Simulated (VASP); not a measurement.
# CdTe in VASP: one cell, several levels of theory

CdTe built on the zincblende prototype, under +4.0 % biaxial strain in the (111) plane, free along [111] is computed at one geometry. Runs: PBE, r2SCAN. The results are then set beside those of the unnamed code for the same cell.

Code: VASP 6.6.1. PAW datasets, plane waves. Spin-unpolarised throughout; all numbers are computed.

## 1. The cell

The cell comes from an earlier relaxation with r2SCAN in another program, then strained, with the atoms relaxed again.

It is trigonal, R3m (No. 160); a = 4.824 Å, c = 11.002 Å in the conventional setting, 36.96 Å³ an atom. Cd has 4 Te at 2.85–2.90 Å; Te has 4 Cd at 2.85–2.90 Å.

Coordinates:

```cif
data_structure
_symmetry_space_group_name_H-M 'P 1'
_symmetry_Int_Tables_number 1
_cell_length_a 4.6051
_cell_length_b 4.6051
_cell_length_c 4.6051
_cell_angle_alpha 63.172
_cell_angle_beta 63.172
_cell_angle_gamma 63.172
_cell_volume 73.91
loop_
_atom_site_label
_atom_site_type_symbol
_atom_site_fract_x
_atom_site_fract_y
_atom_site_fract_z
_atom_site_occupancy
Cd1 Cd 0.99552 0.99552 0.99552 1
Te1 Te 0.25448 0.25448 0.25448 1
```

## 2. PBE

Input file INCAR:

```
ENCUT = 520.000000
SIGMA = 0.020000
EDIFF = 1.00e-07
GGA = PE
PREC = Accurate
IBRION = -1
ISIF = 2
ISMEAR = -1
NBANDS = 16
NELM = 120
NSW = 0
LASPH = .TRUE.
LCHARG = .FALSE.
LWAVE = .FALSE.
LREAL = .FALSE.
```

Input file KPOINTS:

```
KPOINTS created by Atomic Simulation Environment
0
Gamma
6 6 6
0 0 0
```

Input file KPOINTS_OPT:

```
special points
7
Reciprocal
0.0000000000 0.0000000000 0.0000000000 1
-0.5000000000 -0.5000000000 0.0000000000 1
-0.3750000000 -0.3750000000 0.2500000000 1
-0.3750000000 0.0000000000 0.3750000000 1
0.0000000000 0.0000000000 0.5000000000 1
-0.5000000000 -0.2500000000 0.2500000000 1
-0.0312500000 0.0052080000 0.0208330000 1
```

Input file POSCAR:

```
Cd Te
 1.0000000000000000
    -0.1567312606000000    3.2544220602000000    3.2544220602000000
     3.2544220602000000   -0.1567312606000000    3.2544220602000000
     3.2544220602000000    3.2544220602000000   -0.1567312606000000
 Cd  Te
   1   1
Cartesian
 -0.0284393655129598 -0.0284393655129598 -0.0284393655129598
  1.6164675804629598  1.6164675804629598  1.6164675804629598
```

Potentials: the recommended PBE PAW datasets, 18 valence electrons in the neutral cell.

Run with:

```
$ mpirun -np 1 vasp_std
```

Standard output, without the iteration lines:

```text
POSCAR found type information on POSCAR CdTe
 POSCAR found :  2 types and       2 ions
 LDA part: xc-table for (Slater+PW92), standard interpolation
 POSCAR, INCAR and KPOINTS ok, starting setup
 FFT: planning ... GRIDC
 FFT: planning ... GRID_SOFT
 FFT: planning ... GRID
 WAVECAR not read
 entering main loop
 Start KPOINTS_OPT (optional k-point list driver)
k-point batch [1-7\7]
```

OSZICAR:

```text
N       E                     dE             d eps       ncg     rms          rms(c)
DAV:   1     0.999036222015E+02    0.99904E+02   -0.81636E+03  1032   0.964E+02
DAV:   2    -0.127321863248E+01   -0.10118E+03   -0.95872E+02  1256   0.233E+02
DAV:   3    -0.498788391690E+01   -0.37147E+01   -0.37094E+01  1240   0.466E+01
DAV:   4    -0.502250379871E+01   -0.34620E-01   -0.34619E-01  1568   0.394E+00
DAV:   5    -0.502258747020E+01   -0.83671E-04   -0.83671E-04  1288   0.184E-01    0.474E+00
DAV:   6    -0.479191678854E+01    0.23067E+00   -0.38895E-01  1192   0.690E+00    0.401E+00
DAV:   7    -0.477621950929E+01    0.15697E-01   -0.10348E-01  1240   0.202E+00    0.159E+00
DAV:   8    -0.477717476154E+01   -0.95525E-03   -0.97595E-03  1192   0.109E+00    0.435E-01
DAV:   9    -0.477753886307E+01   -0.36410E-03   -0.10552E-03  1208   0.316E-01    0.883E-02
DAV:  10    -0.477758893032E+01   -0.50067E-04   -0.11180E-04  1328   0.105E-01    0.540E-02
DAV:  11    -0.477763330170E+01   -0.44371E-04   -0.81655E-05  1184   0.519E-02    0.347E-02
DAV:  12    -0.477763244367E+01    0.85802E-06   -0.30078E-06  1296   0.123E-02    0.194E-02
DAV:  13    -0.477763240382E+01    0.39852E-07   -0.92850E-07  1248   0.440E-03
   1 F= -.47776324E+01 E0= -.47776324E+01  d E =-.521442E-07
       N       E                     dE             ncg
DAV:   1     0.965792608267E+03   -0.25875E+04      224
DAV:   2     0.232180876168E+03   -0.73361E+03      264
DAV:   3     0.203817605861E+03   -0.28363E+02      288
DAV:   4     0.203574848270E+03   -0.24276E+00      344
DAV:   5     0.203574199698E+03   -0.64857E-03      304
DAV:   6     0.203574184669E+03   -0.15029E-04      352
DAV:   7     0.203574184616E+03   -0.53389E-07      280
```

The lines after F= are the extra pass for the points of KPOINTS_OPT, at fixed density; their E is not a total energy.

From OUTCAR:

```text
k-points           NKPTS =     32   k-points in BZ     NKDIM =     32   number of bands    NBANDS=     16

   NELECT =      18.0000    total number of electrons

   dimension x,y,z NGX =    36 NGY =   36 NGZ =   36
   dimension x,y,z NGXF=    72 NGYF=   72 NGZF=   72

  energy-cutoff  :      520.00
  volume of cell :       73.91
      direct lattice vectors                 reciprocal lattice vectors
    -0.156731261  3.254422060  3.254422060    -0.142961343  0.150194638  0.150194638
     3.254422060 -0.156731261  3.254422060     0.150194638 -0.142961343  0.150194638
     3.254422060  3.254422060 -0.156731261     0.150194638  0.150194638 -0.142961343

 k-points in reciprocal lattice and weights: KPOINTS created by Atomic Simulation Env
   0.00000000  0.00000000  0.00000000       0.005
   0.16666667  0.00000000  0.00000000       0.028
   0.33333333 -0.00000000 -0.00000000       0.028
   0.50000000 -0.00000000 -0.00000000       0.014
   0.16666667  0.16666667  0.00000000       0.028
   0.33333333  0.16666667  0.00000000       0.056
   0.50000000  0.16666667 -0.00000000       0.056
  -0.33333333  0.16666667  0.00000000       0.056
[... 24 more k-points ...]

 E-fermi :   1.9621

 k-point     1 :       0.0000    0.0000    0.0000
  band No.  band energies     occupation
      1      -9.0888      2.00000
      2      -6.4008      2.00000
      3      -6.4008      2.00000
      4      -6.3989      2.00000
      5      -6.2003      2.00000
      6      -6.2003      2.00000
      7       1.5463      2.00000
      8       1.5463      2.00000
      9       1.7342      1.99998
     10       2.1899      0.00002
     11       6.1102      0.00000
     12       6.1102      0.00000
     13       6.7576      0.00000
     14       9.0279      0.00000
     15      10.8548      0.00000
     16      10.8548      0.00000

 k-point     2 :       0.1667    0.0000    0.0000
  band No.  band energies     occupation
      1      -9.0095      2.00000
      2      -6.3876      2.00000
      3      -6.3863      2.00000
      4      -6.3278      2.00000
      5      -6.2022      2.00000
      6      -6.1993      2.00000
      7      -0.0742      2.00000
      8       1.3726      2.00000
      9       1.6046      2.00000
     10       3.2944      0.00000
     11       6.2549      0.00000
     12       6.4443      0.00000
     13       6.9418      0.00000
     14       9.9143      0.00000
     15       9.9561      0.00000
     16      10.3651      0.00000

 k-point     3 :       0.3333   -0.0000   -0.0000
  band No.  band energies     occupation
      1      -8.8508      2.00000
      2      -6.3657      2.00000
      3      -6.3602      2.00000
      4      -6.2026      2.00000
      5      -6.1950      2.00000
      6      -6.1077      2.00000
      7      -1.6791      2.00000
      8       1.0752      2.00000
      9       1.2963      2.00000
     10       3.5581      0.00000
     11       6.8552      0.00000
     12       6.9738      0.00000
     13       7.6531      0.00000
     14       9.7928      0.00000
     15      10.0652      0.00000
     16      10.8560      0.00000

 k-point     4 :       0.5000   -0.0000   -0.0000
  band No.  band energies     occupation
      1      -8.7726      2.00000
      2      -6.3570      2.00000
      3      -6.3492      2.00000
      4      -6.2003      2.00000
      5      -6.1887      2.00000
      6      -5.9351      2.00000
      7      -2.3730      2.00000
      8       0.9441      2.00000
      9       1.1608      2.00000
     10       3.4988      0.00000
     11       6.8964      0.00000
     12       7.0046      0.00000
     13       8.5639      0.00000
     14       9.9900      0.00000
     15      11.1610      0.00000
     16      11.6024      0.00000

 k-point     5 :       0.1667    0.1667    0.0000
  band No.  band energies     occupation
      1      -8.9789      2.00000
      2      -6.3738      2.00000
      3      -6.3697      2.00000
      4      -6.3233      2.00000
      5      -6.2055      2.00000
      6      -6.1942      2.00000
      7      -0.0622      2.00000
      8       1.0072      2.00000
      9       1.2714      2.00000
     10       3.8108      0.00000
     11       5.4783      0.00000
     12       7.0071      0.00000
     13       7.2889      0.00000
     14       8.8617      0.00000
     15      10.6628      0.00000
     16      11.0803      0.00000

 k-point     6 :       0.3333    0.1667    0.0000
  band No.  band energies     occupation
      1      -8.8456      2.00000
      2      -6.3509      2.00000
      3      -6.3457      2.00000
      4      -6.2343      2.00000
      5      -6.1894      2.00000
      6      -6.1229      2.00000
      7      -1.3071      2.00000
      8       0.6198      2.00000
      9       0.9502      2.00000
     10       4.3694      0.00000
     11       5.5553      0.00000
     12       7.3625      0.00000
     13       7.7440      0.00000
     14       9.3143      0.00000
     15      11.2502      0.00000
     16      11.3695      0.00000

 k-point     7 :       0.5000    0.1667   -0.0000
  band No.  band energies     occupation
      1      -8.7451      2.00000
      2      -6.3418      2.00000
      3      -6.3318      2.00000
      4      -6.2154      2.00000
      5      -6.1887      2.00000
      6      -5.9076      2.00000
      7      -2.2099      2.00000
      8       0.2083      2.00000
      9       0.8613      2.00000
     10       4.4174      0.00000
     11       6.3364      0.00000
     12       7.6444      0.00000
     13       7.8409      0.00000
     14      10.2557      0.00000
     15      11.2783      0.00000
     16      11.6638      0.00000

 k-point     8 :      -0.3333    0.1667    0.0000
  band No.  band energies     occupation
      1      -8.7751      2.00000
      2      -6.3497      2.00000
      3      -6.3367      2.00000
      4      -6.2058      2.00000
      5      -6.1981      2.00000
      6      -5.9737      2.00000
      7      -1.9744      2.00000
      8       0.0830      2.00000
      9       1.0887      2.00000
     10       4.4565      0.00000
     11       6.6747      0.00000
     12       7.3281      0.00000
     13       7.8741      0.00000
     14      10.2243      0.00000
     15      10.5176      0.00000
     16      11.5928      0.00000

 k-point     9 :      -0.1667    0.1667    0.0000
  band No.  band energies     occupation
      1      -8.9068      2.00000
      2      -6.3731      2.00000
      3      -6.3579      2.00000
      4      -6.2292      2.00000
      5      -6.2036      2.00000
      6      -6.1823      2.00000
      7      -0.9351      2.00000
      8       0.5348      2.00000
      9       1.4453      2.00000
     10       4.1755      0.00000
     11       6.3769      0.00000
     12       6.9853      0.00000
     13       7.1231      0.00000
     14       9.5718      0.00000
     15      10.3980      0.00000
     16      11.1352      0.00000

 k-point    10 :       0.3333    0.3333   -0.0000
  band No.  band energies     occupation
      1      -8.7638      2.00000
      2      -6.3155      2.00000
      3      -6.3037      2.00000
      4      -6.2618      2.00000
      5      -6.1813      2.00000
      6      -6.0251      2.00000
      7      -1.5871      2.00000
      8       0.2053      2.00000
      9       0.5432      2.00000
     10       4.2684      0.00000
     11       4.9322      0.00000
     12       8.4550      0.00000
     13       8.8544      0.00000
     14       9.2480      0.00000
     15      11.7530      0.00000
     16      13.1319      0.00000

 k-point    11 :       0.5000    0.3333    0.0000
  band No.  band energies     occupation
      1      -8.6896      2.00000
      2      -6.3058      2.00000
      3      -6.2952      2.00000
      4      -6.2480      2.00000
      5      -6.1809      2.00000
      6      -5.8430      2.00000
      7      -2.1164      2.00000
      8      -0.3088      2.00000
      9       0.4279      2.00000
     10       4.7154      0.00000
     11       5.0305      0.00000
     12       8.3163      0.00000
     13       9.2736      0.00000
     14      10.3231      0.00000
     15      11.8433      0.00000
     16      13.0064      0.00000

 k-point    12 :      -0.3333    0.3333    0.0000
  band No.  band energies     occupation
      1      -8.6958      2.00000
      2      -6.3231      2.00000
      3      -6.3077      2.00000
      4      -6.2230      2.00000
      5      -6.1926      2.00000
      6      -5.8161      2.00000
      7      -2.1374      2.00000
      8      -0.6458      2.00000
      9       0.6720      2.00000
     10       4.8924      0.00000
     11       6.3256      0.00000
     12       8.2151      0.00000
     13       8.5078      0.00000
     14       9.0851      0.00000
     15      10.7558      0.00000
     16      13.4927      0.00000

[... the tables of k-points 13 to 32 left out ...]

  Total       -0.2683808     -0.2683808     -0.2683808      0.3779233      0.3779233      0.3779233
  in kB       -5.8175654     -5.8175654     -5.8175654      8.1920688      8.1920688      8.1920688
  external PRESSURE =      -5.8175654 kB  Pullay stress =       0.0000000 kB

 POSITION                                       TOTAL-FORCE (eV/Angst)
 -----------------------------------------------------------------------------------
      6.32367      6.32367      6.32367        -0.002989     -0.002989     -0.002989
      1.61647      1.61647      1.61647         0.002989      0.002989      0.002989
 -----------------------------------------------------------------------------------
    total drift:                               -0.000475     -0.000475     -0.000475

  FREE ENERGIE OF THE ION-ELECTRON SYSTEM (eV)
  ---------------------------------------------------
  free  energy   TOTEN  =        -4.7776324038 eV

  energy  without entropy=       -4.7776323517  energy(sigma->0) =       -4.77763238
```

Hardware: 1 MPI rank of Intel Xeon Platinum 8488C, shared host.

The levels at the points of KPOINTS_OPT are read from vasprun.xml.

Levels at the named points, in eV from the top of band v (v: the last filled band by count, c: the next):

| point | v−1 | v | c | c+1 |
| --- | --- | --- | --- | --- |
| Γ | -0.23 | -0.04 | 0.42 | 4.34 |
| X | -1.90 | -1.53 | 2.27 | 2.89 |
| U | -2.26 | -1.60 | 2.50 | 4.58 |
| K | -2.40 | -1.28 | 3.04 | 3.91 |
| L | -0.83 | -0.61 | 1.73 | 5.12 |
| W | -2.17 | -1.96 | 3.67 | 4.58 |

PBE gives an indirect gap of 0.42 eV, from (-0.03, 0.01, 0.02) to Γ; the least direct gap is 0.46 eV. The pressure is -0.58 GPa; the forces vanish within 0.01 eV/Å.

(Part 1 of 2 ends here.)

Wall times with 2 atoms in the input: PBE single point, 45 s; r2SCAN single point, 2.2 min. They ran on one MPI rank of Intel Xeon Platinum 8488C. The times give a sense of scale, and aren't a controlled comparison. The machines were shared with other jobs, which can slow a run.
